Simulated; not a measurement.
Computed with an electronic-structure code, DFT PBE, scalar-relativistic, plane waves, PAW, and for the lanthanide a 4f-in-core norm-conserving potential. All cells share a 660 eV cutoff and Γ-centred k meshes spaced at most about 0.3 Å⁻¹ (about 0.25 or finer for metals, 2π included). Spin is collinear.

Each guess is relaxed in cell and atoms at zero pressure, on a coarse mesh first where it starts far from rest and then on a converged one. The steps can't lower the symmetry of the start, but it can rise. Energies are static (0 K, no zero-point motion).

Two unrelaxed guesses for PrWS4:

A.

```
CELL_PARAMETERS angstrom
0.00000 4.05909 4.05909
4.05909 0.00000 4.05909
4.05909 4.05909 0.00000
ATOMIC_POSITIONS crystal
Pr 0.00000 0.00000 0.00000
W 0.75000 0.75000 0.75000
S 0.87283 0.37572 0.37572
S 0.37572 0.37572 0.37572
S 0.37572 0.87283 0.37572
S 0.37572 0.37572 0.87283
```

B.

```
CELL_PARAMETERS angstrom
4.25078 0.00000 0.00000
0.00000 4.25078 0.00000
0.00000 0.00000 6.34141
ATOMIC_POSITIONS crystal
Pr 0.00000 0.00000 0.00000
W 0.50000 0.50000 0.50000
S 0.00000 0.50000 0.76448
S 0.50000 0.00000 0.76448
S 0.00000 0.50000 0.23552
S 0.50000 0.00000 0.23552
```

Question: Do they relax into the same structure? If not, which is lower?

Answer: No. B ends lower, by 1.47 eV/atom. A: F-43m at 22.3 Å³/atom → F-43m at 19.1 Å³/atom; B: P4/mmm at 19.1 Å³/atom → P4/mmm at 21.3 Å³/atom. Counting S atoms around Pr and W (those within 1.25 times the shortest such distance or 1.15 times the sum of covalent radii, 1.27 where that leaves under three; the shortest distance is added where it exceeds 1.18 times the sum of covalent radii), the end of A has Pr 12, W 12 from 3.2 Å and the end of B has Pr 8, W 8. End of A. Conventional cell: a = 7.711 Å. Pr has 12 S at 3.20 Å and 4 W at 3.34 Å; around S lie 6 S at 2.69–2.76 Å, 3 W at 3.19 Å and 3 Pr at 3.20 Å; W has 12 S at 3.19 Å and 4 Pr at 3.34 Å. End of B. Conventional cell: a = 4.380 Å, c = 6.652 Å. Pr has 8 S at 2.91 Å; around S lie 2 W at 2.60 Å, 1 S at 2.82 Å, 2 Pr at 2.91 Å and 4 S at 3.10 Å; W is surrounded by 8 S at 2.60 Å.

Ends held by symmetry can be saddle points. Spin–orbit coupling, which can matter for W, is left out. Another magnetic order may lie lower.

The lanthanide is trivalent by construction, without f bands, f moments or other valences.
